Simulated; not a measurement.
## Relaxing tantalum (simple cubic)

Computed with DFT, r2SCAN, plane waves (500 eV) with PAW, scalar-relativistic. (PAW data from PBE, frozen cores regenerated.)

k-point mesh 12×12×12, Fermi-Dirac smearing 0.1 eV, no spin polarisation. Cell and atoms relax.

Starting structure:

```yaml
crystal:
  lattice:
    - [2.6919965271, 0.0, 0.0]
    - [0.0, 2.6919965271, 0.0]
    - [0.0, 0.0, 2.6919965271]
  atoms:
    - { symbol: Ta, position: [0.0, 0.0, 0.0] }
hamiltonian:
  xc: r2scan
  pseudopotentials:
    kind: paw
    paw:
      Ta: "pseudopotentials/Ta.paw"
basis:
  ecutwfc: 500
  fft_grid_basis: typed
kpoints:
  mp_grid: { grid: [12, 12, 12], shift: [0, 0, 0] }
magnetization:
  spin_polarized: false
scf:
  occupations: { method: fermi_dirac, width: 0.1 }
relax:
  max_steps: 60
  f_tol: 0.01
  cell: {}
output:
  write_density: true
  write_potential: true
  elf: true
  volumetric_format: npy
```

What cell does the relaxation end in?

Pm-3m with a = 2.725 Å; 20.23 Å³ per atom against 19.51 at the start (3.7 %).

How much energy does the relaxation gain?

12.8 meV per atom.

Path of the relaxation (the plane waves are chosen anew near the end, which can shift the energy a little):

```tsv
step	E − E(final) (meV/atom)	V (Å³/atom)	P (GPa)	max force (eV/Å)
0	12.79	19.508	5.85	0.000
1	0.36	20.286	-0.42	0.000
2	0.27	20.232	-0.02	0.000
3	0.00	20.232	-0.02	0.000
```

Run time: the r2SCAN relaxation behind this took 26 s of wall time on one thread of Intel Xeon Platinum 8259CL (Skylake/Cascade Lake). Launch command: `dft run input.yaml --threads 1 --pin off --max-ram 3584MiB --backend cpu --events-out ev --progress --plain --runs-dir out`. The host was shared, and the program was a development build.
